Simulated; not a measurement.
## Structures of Na3P2: which is lowest?

Plane-wave DFT with scalar-relativistic PAW potentials, cutoff 420 eV, Γ-centred meshes chosen by cell and gap, Gaussian smearing with energies taken to zero width. Every cell was relaxed (cell and atoms) in a run of its own, within the symmetry of its start. Functional: PBE.

Relaxed structures (starts from databases or built by putting these elements on another compound's sites):
A. P-3m1, 5 atoms in the computed cell, a = 4.973 Å, c = 5.686 Å; sites (symmetry × multiplicity) Na -3m. × 1 + 3m. × 2, P 3m. × 2; start: built
B. Pn-3m, 10 atoms in the computed cell, a = 6.689 Å; sites (symmetry × multiplicity) Na -42.m × 6, P .-3m × 4; start: built

**Question.** Rank them by energy. Could pressure change the order?

**Answer.**
```tsv
structure	group	E − E(lowest) (meV/atom)	V (Å³/atom)	gap on mesh (eV)
A	P-3m1	0.0	24.36	0.00
B	Pn-3m	278	29.93	0.00
```

A is lowest, 278 meV/atom under B. The lowest is also the densest of these, so pressure wouldn't bring one of the others in at first order. Other structures may lie lower than all of these, and vibrations aren't counted.

Cost: of two timed runs behind this (PBE cell relaxation; inputs of 5 to 10 atoms), the shorter took 44 s of wall time and the longer 67 s, on one thread of Arm Neoverse V2. The hosts were shared, so the times are rough. The program was a development build.
